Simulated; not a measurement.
**What DFT gives for Zr3Sn**

```
Sn Zr
1.0
     5.85927   -0.03338   -0.08070
    -0.03338    5.67783    0.02937
    -0.08070    0.02937    5.76775
Sn Zr
2 6
Direct
  0.05166 0.99736 0.08610
  0.46973 0.49611 0.48658
  0.25342 0.00460 0.46775
  0.54867 0.78023 0.01804
  0.75813 0.01526 0.47526
  0.44657 0.27075 0.98062
  0.04709 0.48508 0.69082
  0.97460 0.44590 0.21381
```

The numbers come from plane-wave PAW DFT: r2SCAN, no spin polarisation, 500 eV, 3×3×3 (shifted by 0.5, 0.5, 0.5 steps) k points, fermi-dirac occupations (width 0.1015 eV). Nothing was relaxed.

Q: Where is the largest force?

A: The largest is on Sn1: 7.26 eV/Å, components (-2.38, -2.62, -6.34). It makes 159° with the line to a nearest neighbour, Zr3 at 2.47 Å, pointing away from it.

Q: Is there a gap?

A: It is a metal, with about 9.3 states/eV a cell as the mean within 0.25 eV of the Fermi level, mostly Zr d (84 %).

Q: What does the stress say?

A: The pressure is 1.7 GPa (compression positive), so with the atoms held at these fractions the cell would first expand; the forces are large, so a full relaxation may end otherwise. The principal stresses -0.3, 0.1, 5.2 GPa differ, so its shape would change too.

Q: Is it stable against the elements?

A: 0.04 eV an atom against the elements' usual phases (free molecules for gases, crystals otherwise, with no correction for O₂ or N₂), too near zero to call. Relaxing would lower it.

Q: What do density and ELF say about some of the short contacts?

A: Sn–Zr at 2.47 Å: least valence density 0.49 e/Å³ and ELF 0.25 there. Zr–Zr at 2.78 Å: least valence density 0.30 e/Å³ and ELF 0.20 there. These are pseudo-fields; inside the PAW spheres they differ from the all-electron ones.

Origin: a known structure type with other elements, at an estimated volume, so it need not be a known compound. Caveats: many states at the Fermi level without spin polarisation, so a magnetic state may lie lower; the k mesh is coarse if the cell is a metal; atoms or cell far from equilibrium.

Cost: the run behind this (8 atoms in its input) took 47 s (wall time) on one thread (processor not recorded). The program was a development build.
